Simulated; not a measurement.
## AlB2-type ThSi2

**The experiment.** The Crystallography Open Database holds a cell as deposited of hexagonal ThSi2 (space group P6/mmm), temperature not stated (1961): a, c = 4.136, 4.126 Å, 20.38 Å³/atom.

Method: r²SCAN, scalar-relativistic; no spin polarisation; PAW, 500 eV, 10×10×8 k-mesh, Gaussian smearing of 0.05 eV; PAW files: the program's generated set soft_2.

```cif
data_structure
_symmetry_space_group_name_H-M 'P6/mmm'
_symmetry_Int_Tables_number 191
_cell_length_a 4.1120
_cell_length_b 4.1120
_cell_length_c 4.1806
_cell_angle_alpha 90.000
_cell_angle_beta 90.000
_cell_angle_gamma 120.000
_cell_volume 61.22
loop_
_atom_site_label
_atom_site_type_symbol
_atom_site_symmetry_multiplicity
_atom_site_Wyckoff_symbol
_atom_site_fract_x
_atom_site_fract_y
_atom_site_fract_z
_atom_site_occupancy
Th1 Th 1 a 0.00000 0.00000 0.00000 1
Si1 Si 2 d 0.33333 0.66667 0.50000 1
```

The start was a prototype's sites filled with these elements; the Crystallography Open Database holds the compound in this structure.

The cell above was scaled in volume, and shape and atoms were relaxed at each volume within its symmetry. Energies are counted from the cell above.

The cell is relaxed to zero pressure at this level.

| V (Å³/atom) | ΔE (meV/atom) | P from the stress (GPa) |
| --- | --- | --- |
| 19.590 | 12.76 | 5.20 |
| 19.998 | 3.07 | 2.46 |
| 20.406 | 0.00 | 0.00 |
| 20.814 | 2.87 | -2.20 |
| 21.222 | 11.05 | -4.14 |
| 21.834 | 31.48 | -6.44 |

Task: Do the energies and the pressures agree? Compare −ΔE/ΔV between neighbouring points (1 meV/Å³ = 0.1602 GPa) with the mean of their pressures.

Result: 
| interval (Å³/atom) | −ΔE/ΔV (GPa) | mean P (GPa) |
| --- | --- | --- |
| 19.59 to 20.00 | 3.8 | 3.8 |
| 20.00 to 20.41 | 1.2 | 1.2 |
| 20.41 to 20.81 | -1.1 | -1.1 |
| 20.81 to 21.22 | -3.2 | -3.2 |
| 21.22 to 21.83 | -5.3 | -5.3 |
They differ by 0.06 GPa at most.

Task: What do the two routes give for V0, B0 and B0′?

Result: A third-order Birch–Murnaghan fit of the energies: V0 = 20.40 Å³/atom, B0 = 116 GPa, B0′ = 5.5. A polynomial of P in ln V, with B = −dP/d ln V at P = 0: V0 = 20.40 Å³/atom, B0 = 117 GPa, B0′ = 4.8. B0′ isn't converged to its last digit.

B0·V0 = 116.0 GPa × 20.40 Å³ = 14.77 eV/atom sets the scale: near the minimum ΔE ≈ ½ B0 V0 x², with x = V/V0 − 1, and a pressure of 1.2 GPa squeezes the volume by about 1 %. At the ends of the curve: x = −4.0 % predicts 11.7 meV/atom and the run gives 12.8; x = +7.0 % predicts 36.5 meV/atom and the run gives 31.5. Compression costs more and expansion less than the parabola says, since the crystal stiffens as it shrinks; B0′ measures that.

**Against experiment.** r²SCAN gives 4.112, 4.181 Å and 20.41 Å³/atom, +0.2 % in volume (+0.1 % in length) from the database's cell. The axes miss by −0.6 %, +1.3 %, so errors cancel in the volume. 

Spin–orbit coupling, which matters for such heavy elements, is left out. The run is a metal.

Wall time of the runs with 3 atoms in the input, where recorded: r2SCAN fixed-volume relaxation (5 runs), 7 to 12 s each; r2SCAN single point, 15 s. They ran on 4 threads of Arm Neoverse V1. Launch command: `dft run input.yaml --threads 4 --pin off --max-ram 8192MiB --backend cpu --events-out ev --progress --plain --runs-dir out`. Each time covers all that its run computed. The hosts were shared, so the times are rough. The program was a development build.
